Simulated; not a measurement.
Ribbons are cut from the relaxed BP monolayer (P-6m2, bond 1.86 Å, gap on the mesh 0.90 eV); N counts dimer lines (armchair) or zigzag chains, and the edge energy is per length, the mean of both edges over the sheet. Caps count from half an H2 molecule.

These are results of DFT PBE, scalar-relativistic, plane waves, PAW, not measurements.

Cutoff 420 eV, Gaussian smearing of 0.05 eV, energies at zero smearing, symmetry of each start kept, collinear spin where a moment is listed.

```
                                                 start atoms k mesh edge energy (eV/Å) period (Å) gap on the mesh (eV)
zigzag, N = 4 with H caps, edge spins started parallel     10  1×1×17               0.076       3.221                  1.27
 zigzag, N = 4 with H caps, edge spins started opposed     10  1×1×17               0.076       3.221                  1.27
zigzag, N = 5 with H caps, edge spins started parallel     12  1×1×17               0.077       3.219                  1.23
```

Zero in every row: size of the moment (μB per cell).

The gap is read on a mesh, which can miss the band edges, so it can be too wide.

Cost: 3 runs of about 11 core-minutes in all, on Intel Xeon 6975P-C (Granite Rapids) (shared hosts).